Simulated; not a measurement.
**HIO: settings compared**

The command:

```bash
dft run input.yaml --threads 1 --pin off --max-ram 2560MiB --backend cpu --events-out ev --progress --plain --runs-dir out
```

input.yaml:

```yaml
crystal:
  lattice:
    - [3.60364017, 0.00892526, 0.03045991]
    - [0.00892526, 3.58597537, -0.03862444]
    - [0.06989646, -0.08863121, 8.2548242]
  atoms:
    - { symbol: I, position: [0.212097, 0.206374, 0.63554] }
    - { symbol: I, position: [0.757192, 0.725123, 0.33373] }
    - { symbol: H, position: [0.259718, 0.287132, 0.237278] }
    - { symbol: H, position: [0.796109, 0.735236, 0.782907] }
    - { symbol: O, position: [0.792333, 0.267787, 0.973087] }
    - { symbol: O, position: [0.283295, 0.733027, 0.007696] }
kpoints:
  mp_grid: { grid: [5, 5, 2], shift: [0.5, 0.0, 0.5] }
magnetization:
  spin_polarized: false
scf:
  occupations: { method: fermi_dirac }
hamiltonian:
  pseudopotentials: { kind: paw }
  xc: r2scan
basis:
  ecutwfc: 500
output:
  forces: true
  stress: true
  eigenvalues: true
```

Origin of the cell: a known structure type with other elements, at an estimated volume, so it need not be a known compound.

The smearing width isn't typed, so it takes its default of 0.1 eV.

Output of this run (shortened):

```
Pseudopotentials: kind: paw
Pseudopotential: I, paw, valence charge 17, recommended cutoff 500 eV (meta_gga), I.paw
Pseudopotential: H, paw, valence charge 1, recommended cutoff 500 eV (meta_gga), H.paw
Pseudopotential: O, paw, valence charge 6, recommended cutoff 500 eV (meta_gga), O.paw
Functional definition: r2SCAN
  exchange = r2scan_x(k0 = k0, k1 = k1, a1 = a1)
  correlation = r2scan_c
Crystal: 6 atoms, lattice volume = 106.653 Å³
Basis set: ecut = 500 eV, 2731 PW (Γ), exchange–correlation on 108×108×256 points (64 copies of the dense FFT grid, shifted against one another)
Bands: 30, of which v1, the nominal top of the filled ones, is band 24 counted from 1 (23 counted from 0)
Symmetry: 1 space group operations
[… 10 lines left out …]
Initial density: superposition of atomic densities (neutral atoms: chi_scale 0, normalization atom), corrected by the library's trained network
Functional: x = r2scan, c = r2scan; τ floored in thin density (d = 2e-4 eV/Å³)
SCF iter   1: F=—  HF=-16208.999105 eV  Δρ=1.58e-2  dr2=4.99e-1  dr2_τ=2.52e-2
SCF iter   2: F=—  HF=-16209.040404 eV  Δρ=2.13e-2  dr2=8.72e-1  dr2_τ=5.64e-2
SCF iter   3: F=—  HF=-16209.000325 eV  Δρ=6.44e-3  dr2=2.31e-2  dr2_τ=1.67e-3
SCF iter   4: F=—  HF=-16209.000254 eV  Δρ=6.66e-3  dr2=6.57e-2  dr2_τ=4.94e-3
SCF iter   5: F=—  HF=-16208.997059 eV  Δρ=2.05e-3  dr2=1.24e-2  dr2_τ=3.29e-4
SCF iter   6: F=—  HF=-16208.996955 eV  Δρ=5.82e-4  dr2=4.15e-4  dr2_τ=1.87e-5
SCF iter   7: F=—  HF=-16208.996978 eV  Δρ=3.01e-4  dr2=2.80e-4  dr2_τ=6.74e-6
SCF iter   8: F=—  HF=-16208.996975 eV  Δρ=1.67e-4  dr2=8.83e-5  dr2_τ=1.93e-6
SCF iter   9: F=—  HF=-16208.996974 eV  Δρ=6.07e-5  dr2=1.14e-5  dr2_τ=2.41e-7
SCF iter  10: F=—  HF=-16208.996974 eV  Δρ=1.69e-5  dr2=7.91e-7  dr2_τ=1.76e-8
SCF iter  11: F=-16208.996974 eV  HF=-16208.996974 eV  Δρ=2.46e-6  dr2=1.31e-8  dr2_τ=2.98e-10
SCF 1 converged in 11 iterations: F = -16208.996974 eV  dr2 = 1.31e-8
SCF converged after 11 iterations
Free energy (F): -16208.996974 eV
Harris-Foulkes:  -16208.996974 eV  (|F-HF|=4.39e-9)
Internal energy: -16208.769970 eV  (E = F + TS)
E sigma→0 (E₀):  -16208.883472 eV
Entropy (-TS):   -0.227004 eV (-37.834 meV/atom)
Fermi energy:    4.413542 eV
--- Per-component energies (eV) ---
  E_band       = -870.446304
  E_kinetic    = 723.799815
  E_local      = -4470.178392  (includes V_loc(G=0)·N_el)
  E_nonlocal   = -87.318311
  E_hartree    = 2171.478198
  E_xc         = -393.018919
  E_vxc        = -498.680726  (∫ρ·V_xc dr)
  E_paw        = -9987.024863  (= ΣΔE_a)
  E_vpaw       = -912.705803  (= ΣTr[D̂ρ^β])
  E_aug_tail   = 0.001274  (compensation charges beyond the density's cutoff)
  E_vtau       = 31.679771  (kinetic-family band-sum trace: ∫τ·v_τ [+ j·A + Jᵃ·Aᵃ] dr)
  E_ewald      = -4166.590998
  E_core_change = 0.082224  (= ΣΔE_core)
  E_smearing   = -0.227004  (= −TS)
  Σ components = -16208.996974   (vs F -16208.996974, Δ=0.00e0)
--- Forces (eV/Å), atoms counted from 1 ---
  atom   1  I     -0.710656    -0.335444     1.117658
  atom   2  I     -0.030711    -0.839186    -1.184679
  atom   3  H     -0.025565     0.847333     0.204200
  atom   4  H      0.653773     0.051329     0.394530
  atom   5  O      0.053890     0.763869    -0.238319
  atom   6  O      0.059264    -0.487903    -0.293458
  max |Σ_I F_I| component: 6.76e-5 eV/Å
--- Stress (GPa, compression-positive) ---
       -8.081687      -0.351815       1.395913
       -0.351815     -11.905722       0.012656
        1.395917       0.012656      -5.584745
  P = ⅓ Tr σ = -8.5241 GPa (-85.241 kbar)
```

The same input was run again with these changes:

1. `scf.mixing.algorithm` default → anderson; `scf.mixing.beta` default → 0.2; `scf.algorithm` default → density_mixing
2. `scf.eigensolver.kind` default → davidson; `hamiltonian.xc` r2scan → revpbe
3. `hamiltonian.dispersion` default → d4; `scf.initial_density.chi_scale` default → 0.3; `basis.ecutwfc` 500 → "18.4 Ry"
4. `basis.ecutwfc` 500 → "20 eV"; `scf.max_iter` default → 80

| run | end | SCF iterations | P (GPa) | max force component (eV/Å) | moment (μB) | ΔE(σ→0) (meV/atom) |
| --- | --- | --- | --- | --- | --- | --- |
| base | converged | 11 | -8.52 | 1.185 | – | 0 |
| 1 | converged | 15 | -8.52 | 1.185 | – | 0.00 |
| 2 | converged | 8 | -6.33 | 0.995 | – | – |
| 3 | converged | 16 | -10.36 | 1.205 | – | – |
| 4 | input refused | 0 | – | – | – | – |

Energies are compared only where functional, datasets, charge and starting cell are the same.

Not properties of the system: run 3 (too coarse or loose: `basis.ecutwfc` = "18.4 Ry").

Caveats of the base run: no spin, though holes on the anions or broken bonds may carry moments; no spin-orbit coupling, though heavy elements are present; the k mesh is coarse if the cell is a metal.

Run 2: forces of this functional can be a tenth off on datasets made under PBE.
Run 3: the cutoff lies below the datasets' advice.

The base run ran for 11 s on 1 thread of Intel(R) Xeon(R) 6975P-C (Granite Rapids), on a shared host, peak memory 0.58 GiB, from the program's own first density.
